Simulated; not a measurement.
# Ta2Rh (P4/mmm) in the unnamed code: convergence with n extra bands

Aim: find how far n extra bands must go before the results for Ta2Rh settle, at PBEsol. This setting moves, with any that are tied to it; all else stays.

Program: the unnamed code. These are calculated values, not measurements. Logs are shortened: lines on timing, memory, paths and dates and some standing lists are left out, and cuts for length are marked.

## Step 1: Starting point

The structure is tetragonal, space group P4/mmm (No. 123). The conventional cell has a = 4.033 Å, b = 4.033 Å, c = 2.657 Å, α = 90.00°, β = 90.00°, γ = 90.00°. Ta (site symmetry mmm) is surrounded by 4 Rh at 2.41 Å and 2 Ta at 2.66 Å. Rh (site symmetry 4/mmm) has 8 Ta at 2.41 Å and 2 Rh at 2.66 Å as nearest neighbours.

The cell was built by a generator and needn't be a form met in nature.

## Step 2: With n extra bands 1

Contents of input.yaml:

```yaml
crystal:
  lattice:
    - [4.03332883, 0.0, 0.0]
    - [0.0, 4.03332883, 0.0]
    - [0.0, 0.0, 2.65698069]
  atoms:
    - { symbol: Ta, position: [0.0, 0.5, 0.5] }
    - { symbol: Ta, position: [0.5, 0.0, 0.5] }
    - { symbol: Rh, position: [0.0, 0.0, 0.0] }
hamiltonian:
  xc: pbesol
  pseudopotentials: { kind: paw, source: jth, xc_functional: pbe }
kpoints:
  mp_grid: { grid: [6, 6, 8] }
scf:
  occupations: { method: cold, width: 0.1 }
  n_extra_bands: 1
output:
  forces: true
  stress: true
  eigenvalues: true
```

Potentials or basis: JTH PAW.

On the command line:

```sh
$ dft run input.yaml --threads 2 --pin off --max-ram 5632MiB --backend cpu --events-out ev --progress --plain --runs-dir out
```

The program printed:

```text
Warning: the checks of this Ta dataset prove no rule for summing its radial tables, as where they were carried onto another mesh than they were made on, and Gregory's rule is taken, under which a leading mesh point left out moves its sums only by what lay on the interval it spanned. That does not make them correct, and they differ from Quantum ESPRESSO's on this file; a re-export a fraction of a mesh step off can move them. hamiltonian.pseudopotentials.radial_quadrature: simpson_from_first_knot sums it by `pw.x`'s rule; on a PAW file no value gives `pw.x`'s numbers. What more to know: hamiltonian.pseudopotentials.radial_quadrature, in the input reference
Warning: the checks of this Rh dataset prove no rule for summing its radial tables, as where they were carried onto another mesh than they were made on, and Gregory's rule is taken, under which a leading mesh point left out moves its sums only by what lay on the interval it spanned. That does not make them correct, and they differ from Quantum ESPRESSO's on this file; a re-export a fraction of a mesh step off can move them. hamiltonian.pseudopotentials.radial_quadrature: simpson_from_first_knot sums it by `pw.x`'s rule; on a PAW file no value gives `pw.x`'s numbers. What more to know: hamiltonian.pseudopotentials.radial_quadrature, in the input reference
Warning: RAYON_NUM_THREADS=2 ignored (pool sized by the plan → 2); use --threads N
scf.n_extra_bands = 1 over 22 filled bands (N_el = 43.0): the run solves 23 bands
Engine: dft, aarch64-unknown-linux-gnu
Pseudopotentials: kind: paw
Pseudopotential: Ta, paw, valence charge 13, recommended cutoff 1290 eV (normal), Ta.paw
Pseudopotential: Rh, paw, valence charge 17, recommended cutoff 2100 eV (normal), Rh.paw
Functional definition: PBEsol
  exchange = pbesol_x
  correlation = pbesol_c
Crystal: 3 atoms, lattice volume = 43.223 Å³
Basis set: ecut = 2100 eV, 9351 PW (Γ), exchange–correlation on 128×128×80 points (8 copies of the dense FFT grid, shifted against one another)
Bands: 23, of which v1, the nominal top of the filled ones, is band 22 counted from 1 (21 counted from 0)
Symmetry: 16 space group operations
Space group: P4/mmm (ITA 123), of the structure as read, at distance tolerance 3.5e-5 Å
k-points: 50 of 288
Non-local potential: Ta, projectors of the file, l = 0: 2, l = 1: 2, l = 2: 2
Non-local potential: Rh, projectors of the file, l = 0: 2, l = 1: 2, l = 2: 2
PAW form: soft (Blöchl's): semilocal exchange-correlation on the pseudo side does not see the compensation charge
PAW frozen core: Rh, regenerated for the run's functional, and the local potential with it (the file was generated under x = pbe(κ = 0.804, μ = 0.2195149727645171), c = pbe(β = 0.06672455060314922))
PAW one-centre angular grid: Ta, 590 points (default); XC on 96 Gauss nodes
PAW one-centre angular grid: Rh, 590 points (default); XC on 64 Gauss nodes
Initial density: superposition of atomic densities (chi_scale 0.1, normalization cell, long waves kept (reshape's long-wave potential 0.00 eV rms))
Initial wavefunctions: pseudopotential atomic-orbital guess
Functional: x = pbesol(κ = 0.804, μ = 0.12345679012345678), c = pbesol(β = 0.046)
SCF iter   1: F=—  HF=-25870.687037 eV  |F-HF|=—  |Δ(HF+E_count)|=         —  Δρ=2.28e-1  dr2=3.38e1  ethr=3.10e-3  ⟨swp⟩=5.8  Hψ=5880  notcnv=0
preconditioner: auto → Kerker (q_TF=auto, 2.726 Å⁻¹)  [metal: Δε(μ)=0.070 eV  Ē_g=4.673 eV  σ=0.100 eV  W_gap=0.50  n_scr=10 (ndim 8)  ℏωp=24.6 eV  f_vac=0.000  D(μ)=2.57/eV (n_scr^D=30)]
SCF iter   2: F=—  HF=-25865.863553 eV  |F-HF|=—  |Δ(HF+E_count)|=    4.82e0  S|Δr|=    0.00e0  Δρ=5.83e-2  dr2=1.99e0  ethr=3.10e-3  ⟨swp⟩=3.8  Hψ=3288  notcnv=0  defer=1
SCF iter   3: F=—  HF=-25865.375155 eV  |F-HF|=—  |Δ(HF+E_count)|=   4.88e-1  S|Δr|=    0.00e0  Δρ=2.25e-2  dr2=1.48e-1  ethr=3.10e-3  ⟨swp⟩=2.6  Hψ=2578  notcnv=0
SCF iter   4: F=—  HF=-25865.308423 eV  |F-HF|=—  |Δ(HF+E_count)|=   6.67e-2  S|Δr|=    0.00e0  Δρ=5.37e-3  dr2=9.73e-3  ethr=3.44e-4  ⟨swp⟩=2.4  Hψ=1884  notcnv=0
SCF iter   5: F=—  HF=-25865.307725 eV  |F-HF|=—  |Δ(HF+E_count)|=   6.98e-4  S|Δr|=    0.00e0  Δρ=1.53e-3  dr2=6.58e-4  ethr=2.26e-5  ⟨swp⟩=2.0  Hψ=1892  notcnv=0
SCF iter   6: F=—  HF=-25865.307753 eV  |F-HF|=—  |Δ(HF+E_count)|=   2.85e-5  S|Δr|=    0.00e0  Δρ=4.61e-4  dr2=1.25e-4  ethr=1.53e-6  ⟨swp⟩=2.1  Hψ=1671  notcnv=0
SCF iter   7: F=—  HF=-25865.307730 eV  |F-HF|=—  |Δ(HF+E_count)|=   2.30e-5  S|Δr|=    0.00e0  Δρ=1.17e-4  dr2=7.75e-6  ethr=2.91e-7  ⟨swp⟩=2.1  Hψ=1637  notcnv=0
SCF iter   8: F=—  HF=-25865.307759 eV  |F-HF|=—  |Δ(HF+E_count)|=   2.88e-5  S|Δr|=    0.00e0  Δρ=2.58e-5  dr2=4.89e-7  ethr=1.80e-8  ⟨swp⟩=2.0  Hψ=1794  notcnv=0
SCF iter   9: F=-25865.307759 eV  HF=-25865.307759 eV  |F-HF|=2.70e-8  |Δ(HF+E_count)|=   5.18e-8  S|Δr|=    0.00e0  Δρ=7.36e-6  dr2=3.08e-8  ethr=2.33e-10  ⟨swp⟩=7.3  Hψ=6365  notcnv=0
SCF 1 converged in 9 iterations: F = -25865.307759 eV  dr2 = 3.08e-8
SCF converged after 9 iterations
Stability not checked: this state was not tested for a lower state beside it, because cold or Methfessel-Paxton smearing, or corrected tetrahedra, fill the levels in a way that the test cannot read (fill_not_monotonic; see scf.lower_state_search)
Free energy (F): -25865.307759 eV
Harris-Foulkes:  -25865.307759 eV  (|F-HF|=2.70e-8)
Internal energy: -25865.308735 eV  (E = F + TS)
E sigma→0 (E₀):  -25865.308084 eV
Entropy (-TS):   0.000976 eV (0.325 meV/atom)
Fermi energy:    23.651964 eV
--- Per-component energies (eV) ---
  E_band       = -196.767545
  E_kinetic    = 772.310533
  E_local      = -2363.574825  (includes V_loc(G=0)·N_el)
  E_nonlocal   = 110.248098
  E_hartree    = 1249.784225
  E_xc         = -592.054471
  E_vxc        = -417.624050  (∫ρ·V_xc dr)
  E_paw        = -20066.428943  (= ΣΔE_a)
  E_vpaw       = -797.687890  (= ΣTr[D̂ρ^β])
  E_aug_tail   = -0.000000  (compensation charges beyond the density's cutoff)
  E_ewald      = -4975.868809
  E_core_change = 0.275456  (= ΣΔE_core)
  E_smearing   = 0.000976  (= −TS)
  E_closure    = -0.000000  (closes the sum)
  Σ components = -25865.307759   (vs F -25865.307759, Δ=0.00e0)
--- Forces (eV/Å), atoms counted from 1 ---
  atom   1  Ta    -0.00000000     0.00000000     0.00000000
  atom   2  Ta    -0.00000000    -0.00000000     0.00000000
  atom   3  Rh    -0.00000000    -0.00000000     0.00000000
  max |Σ_I F_I| component: 2.50e-29 eV/Å
--- Stress (GPa, compression-positive) ---
       91.528456       0.000000       0.000000
        0.000000      91.528456       0.000000
        0.000000       0.000000     103.065889
  P = ⅓ Tr σ = 95.3743 GPa (953.743 kbar)
--- Band table (eV; the first three rows and the last of 50) ---
  k-point 0: bands = ["-56.4202", "-44.0749", "-43.9738", "-24.5829", "-24.5829", "-24.2861", "-11.0750", "-11.0750", "-10.3249", "-10.3249", "-9.9676", "-9.8582", "13.9819", "15.1255", "16.3555", "16.3984", "18.6192", "18.6192", "19.5510", "23.1918", "23.7236", "24.8623", "26.4694"]
  k-point 1: bands = ["-56.4123", "-44.0586", "-43.9553", "-24.5667", "-24.5667", "-24.3571", "-11.0736", "-11.0736", "-10.3084", "-10.3084", "-10.2335", "-10.1086", "14.5229", "15.7500", "16.6023", "16.9376", "18.5152", "18.5152", "19.8537", "23.8285", "24.0812", "24.4871", "24.6604"]
  k-point 2: bands = ["-56.3931", "-44.0190", "-43.9105", "-24.5273", "-24.5273", "-24.5258", "-11.0730", "-11.0730", "-10.8404", "-10.6821", "-10.2657", "-10.2657", "15.9680", "17.2808", "17.3206", "18.1196", "18.3598", "18.3598", "20.5719", "22.4324", "22.4324", "23.4407", "25.0426"]
  k-point 49: bands = ["-56.3652", "-43.9018", "-43.9018", "-24.8503", "-24.5028", "-24.5028", "-11.3902", "-11.3902", "-11.0518", "-10.8993", "-10.3026", "-9.9960", "15.3936", "15.3936", "16.3734", "16.7150", "16.7267", "23.4136", "23.4586", "23.4586", "23.7495", "25.0629", "26.3831"]
```

It took 17 s on 2 threads of Arm Neoverse V1, shared host; peak memory 0.78 GiB.

What came out:

- Free energy: -25865.3078 eV
- Pressure: 95.4 GPa
- Band gap on the k mesh: none (metal or under the smearing width)

## Step 3: With n extra bands 2

input.yaml, as its differences from that of step 2:

```diff
@@ -16,3 +16,3 @@
   occupations: { method: cold, width: 0.1 }
-  n_extra_bands: 1
+  n_extra_bands: 2
 output:
```

Potentials or basis: JTH PAW.

On the command line:

```sh
$ dft run input.yaml --threads 2 --pin off --max-ram 5632MiB --backend cpu --events-out ev --progress --plain --runs-dir out
```

It took 17 s on 2 threads of Arm Neoverse V1, shared host; peak memory 0.8 GiB.

What came out:

| Item | Value |
| --- | --- |
| Free energy | -25865.3078 eV |
| Pressure | 95.4 GPa |
| Band gap on the k mesh | none (metal or under the smearing width) |

## Step 4: With n extra bands 4

input.yaml, as its differences from that of step 3:

```diff
@@ -16,3 +16,3 @@
   occupations: { method: cold, width: 0.1 }
-  n_extra_bands: 2
+  n_extra_bands: 4
 output:
```

On the command line:

```sh
$ dft run input.yaml --threads 2 --pin off --max-ram 5632MiB --backend cpu --events-out ev --progress --plain --runs-dir out
```

Wall time 15 s (2 threads of Arm Neoverse V1, shared host); peak memory 0.82 GiB.

Results:

```
Free energy            : -25865.3078 eV
Pressure               : 95.4 GPa
Band gap on the k mesh : none (metal or under the smearing width)
```

## Step 5: With n extra bands 8

input.yaml, as its differences from that of step 4:

```diff
@@ -16,3 +16,3 @@
   occupations: { method: cold, width: 0.1 }
-  n_extra_bands: 4
+  n_extra_bands: 8
 output:
```

On the command line:

```sh
$ dft run input.yaml --threads 2 --pin off --max-ram 5632MiB --backend cpu --events-out ev --progress --plain --runs-dir out
```

Wall time 17 s (2 threads of Arm Neoverse V1, shared host); peak memory 0.87 GiB.

The run converged. Its results:

```yaml
Free_energy: -25865.3078 eV
Pressure: 95.4 GPa
Band_gap_on_the_k_mesh: none (metal or under the smearing width)
```

## Step 6: With n extra bands 16

input.yaml, as its differences from that of step 5:

```diff
@@ -16,3 +16,3 @@
   occupations: { method: cold, width: 0.1 }
-  n_extra_bands: 8
+  n_extra_bands: 16
 output:
```

Potentials or basis: JTH PAW.

On the command line:

```sh
$ dft run input.yaml --threads 2 --pin off --max-ram 5632MiB --backend cpu --events-out ev --progress --plain --runs-dir out
```

It took 20 s on 2 threads of Arm Neoverse V1, shared host; peak memory 0.97 GiB.

Results (log left out):

| Item | Value |
| --- | --- |
| Free energy | -25865.3078 eV |
| Pressure | 95.4 GPa |
| Band gap on the k mesh | none (metal or under the smearing width) |

## Step 7: With n extra bands 32

input.yaml, as its differences from that of step 6:

```diff
@@ -16,3 +16,3 @@
   occupations: { method: cold, width: 0.1 }
-  n_extra_bands: 16
+  n_extra_bands: 32
 output:
```

On the command line:

```sh
$ dft run input.yaml --threads 2 --pin off --max-ram 5632MiB --backend cpu --events-out ev --progress --plain --runs-dir out
```

Wall time 27 s (2 threads of Arm Neoverse V1, shared host); peak memory 1.2 GiB.

It converged, with:

```yaml
Free_energy: -25865.3078 eV
Pressure: 95.4 GPa
Band_gap_on_the_k_mesh: none (metal or under the smearing width)
```

## Step 8: Result

| n extra bands | energy less the tightest run, at zero smearing (meV/atom) | SCF cycles | CPU time (s) | peak memory (GiB) |
| --- | --- | --- | --- | --- |
| 1 | 0.00 | 9 | 33 | 0.78 |
| 2 | 0.00 | 8 | 34 | 0.8 |
| 4 | 0.00 | 8 | 29 | 0.82 |
| 8 | 0.00 | 9 | 33 | 0.87 |
| 16 | 0.00 | 9 | 40 | 0.97 |
| 32 | 0.00 | 9 | 53 | 1.2 |

Against the tightest run, the energy stays within 1 meV/atom from 1 on. The tightest run that finished is the yardstick and may itself not be fully converged.

Caveats: the pressure on the cell as given is tens of GPa.
